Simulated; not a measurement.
The calculation used DFT PBE, scalar-relativistic, plane waves, PAW. All cells share a 420 eV cutoff and Γ-centred k meshes spaced at most about 0.3 Å⁻¹ (about 0.25 or finer for metals, 2π included). No spin polarisation.

Each guess is relaxed in cell and atoms at zero pressure, on a coarse mesh first where it starts far from rest and then on a converged one. The steps can't lower the symmetry of the start, but it can rise. Energies are static (0 K, no zero-point motion).

Two unrelaxed guesses for Hf₄N:

A.

```
CELL_PARAMETERS angstrom
4.56824 0.00000 0.00000
0.00000 4.56824 0.00000
0.00000 0.00000 4.56824
ATOMIC_POSITIONS crystal
Hf 0.50000 0.00000 0.00000
Hf 0.00000 0.50000 0.00000
Hf 0.00000 0.00000 0.50000
Hf 0.50000 0.50000 0.50000
N 0.00000 0.00000 0.00000
```

B.

```
CELL_PARAMETERS angstrom
-3.05739 3.05739 3.05739
3.05739 -3.05739 3.05739
3.05739 3.05739 -3.05739
ATOMIC_POSITIONS crystal
Hf 0.34400 0.34400 0.34400
Hf 0.65600 0.00000 0.00000
Hf 0.00000 0.00000 0.65600
Hf 0.00000 0.65600 0.00000
N 0.00000 0.00000 0.00000
```

Question: Do they relax into the same structure? If not, which is lower?

Answer: No. A ends lower, by 0.96 eV/atom. A: Pm-3m at 19.1 Å³/atom → Pm-3m at 18.4 Å³/atom; B: I-43m at 22.9 Å³/atom → Im-3m at 18.8 Å³/atom. Counting Hf atoms around N (those within 1.25 times the shortest such distance or 1.15 times the sum of covalent radii), the end of A has N 6 and the end of B has N 8. End of A. Conventional cell: a = 4.512 Å. Hf on a site of symmetry 4/mmm has 2 N at 2.26 Å and 12 Hf at 3.19 Å; around Hf on a site of symmetry m-3m lie 12 Hf at 3.19 Å; around N lie 6 Hf at 2.26 Å. End of B. Conventional cell: a = 5.727 Å. Around Hf lie 2 N at 2.48 Å and 6 Hf at 2.86 Å; N has 8 Hf at 2.48 Å.

Ends held by symmetry can be saddle points. Neither end is the lowest form computed: that has space group I4/mmm (No. 139) and lies 25 meV/atom below the better end. Spin–orbit coupling, which can matter for Hf, is left out. A magnetic state wasn't ruled out in cells without spin, among them Pm-3m, Im-3m. Some structure types and database cells were kept out of the candidates from the start, so a known form may be missing.
